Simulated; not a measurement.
Be2Re2Ge3P2: computed properties

Theory: DFT PBE, scalar-relativistic, plane waves, PAW.

Plane waves to 420 eV, a k mesh through Γ of 12×12×4 on the computed 9-atom cell and Gaussian smearing (0.10 eV); no spin polarisation.

The structure is relaxed at this level of theory with its symmetry kept, and needn't be the ground state of this composition.

Space group P-3m1 (No. 164), trigonal, a = 3.309 Å, c = 13.506 Å. Be is surrounded by 3 Be at 1.91 Å and 6 Re at 2.42–2.44 Å; Re is surrounded by 6 Be at 2.42–2.44 Å and 3 Ge at 2.63 Å; Ge on a site of symmetry 3m is surrounded by 3 Re at 2.63 Å and 3 P at 2.65 Å; Ge on a site of symmetry -3m has 6 P at 2.50 Å; P is surrounded by 6 Ge at 2.50–2.65 Å.

| Property | Result |
| --- | --- |
| Volume per atom | 14.23 Å³ |
| Formation energy from the elements' standard states (uncorrected) | +0.205 eV/atom |
| Kohn–Sham band gap | none (metal) |
| Density of states at the Fermi level | 4.7 states/eV per cell |
| Orbital (Löwdin) character within 0.5 eV of the Fermi level | Re 5d 46 %, P 3p 24 %, Ge 4p 16 %, unprojected 4 % |
| Bulk modulus | 125 GPa |
| Its pressure derivative | 5.6 |

Spin-orbit coupling is left out, which matters for the bands of heavy elements.

The cell was found from a structure generator's guess, not taken from experiment. Löwdin shares on free-atom orbitals overweight diffuse shells.

Wall-clock times with 9 atoms in the input, where recorded: PBE cell relaxation (2 runs), 70 s to 2.5 min each; PBE single point, 2.8 min. They ran on one thread of Arm Neoverse V2. Launch command: `dft run input.yaml --threads 1 --pin off --max-ram 2560MiB --backend cpu --events-out ev --progress --plain --runs-dir out`. Each time covers all that its run computed. The hosts were shared, and the program was a development build.
